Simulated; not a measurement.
Theory: DFT PBE, scalar-relativistic, plane waves, PAW. All cells share a 420 eV cutoff and Γ-centred k meshes spaced at most about 0.3 Å⁻¹ (about 0.25 or finer for metals, 2π included). No spin polarisation.

All energies are static (0 K, no zero-point motion).

Compare these two cells of CuSn₃, each relaxed at this level.

A.

```yaml
crystal:
  lattice:
    - [4.57736, 0.00000, 0.00000]
    - [0.00000, 4.57736, 0.00000]
    - [0.00000, 0.00000, 4.57736]
  atoms:
    - { symbol: Cu, position: [0.00000, 0.00000, 0.00000] }
    - { symbol: Sn, position: [0.00000, 0.50000, 0.50000] }
    - { symbol: Sn, position: [0.50000, 0.00000, 0.50000] }
    - { symbol: Sn, position: [0.50000, 0.50000, 0.00000] }
```

B.

```yaml
crystal:
  lattice:
    - [5.80872, 0.00000, 0.00000]
    - [0.00000, 5.80872, 0.00000]
    - [0.00000, 0.00000, 5.80872]
  atoms:
    - { symbol: Cu, position: [0.00000, 0.00000, 0.00000] }
    - { symbol: Cu, position: [0.50000, 0.50000, 0.50000] }
    - { symbol: Sn, position: [0.00000, 0.50000, 0.25000] }
    - { symbol: Sn, position: [0.00000, 0.50000, 0.75000] }
    - { symbol: Sn, position: [0.25000, 0.00000, 0.50000] }
    - { symbol: Sn, position: [0.75000, 0.00000, 0.50000] }
    - { symbol: Sn, position: [0.50000, 0.75000, 0.00000] }
    - { symbol: Sn, position: [0.50000, 0.25000, 0.00000] }
```

Problem. Which is lower in energy, and by how much?

Solution. A is lower, by 62 meV/atom. A has the Cu3Au (L1_2) type, space group Pm-3m (No. 221), 24.0 Å³/atom and no gap on its mesh; B has the A15 type, space group Pm-3n (No. 223), 24.5 Å³/atom and no gap. Counting all near atoms (those within 1.25 times the shortest distance at each site; a plus sign parts nearer from farther groups), A has Cu 12, Sn 12 and B has Cu 12, Sn 2+12. Even the lower one lies +0.23 eV/atom against the reference forms of the elements (uncorrected), so neither is stable at this level. Both come from invented guesses. The lowest form computed isn't among them: it has space group P4/mmm (No. 123), 23.4 Å³/atom and lies 125 meV/atom below the best shown.

Cells relaxed within their symmetry can be saddle points. Some structure types and database cells were kept out of the candidates from the start, so a known form may be missing.
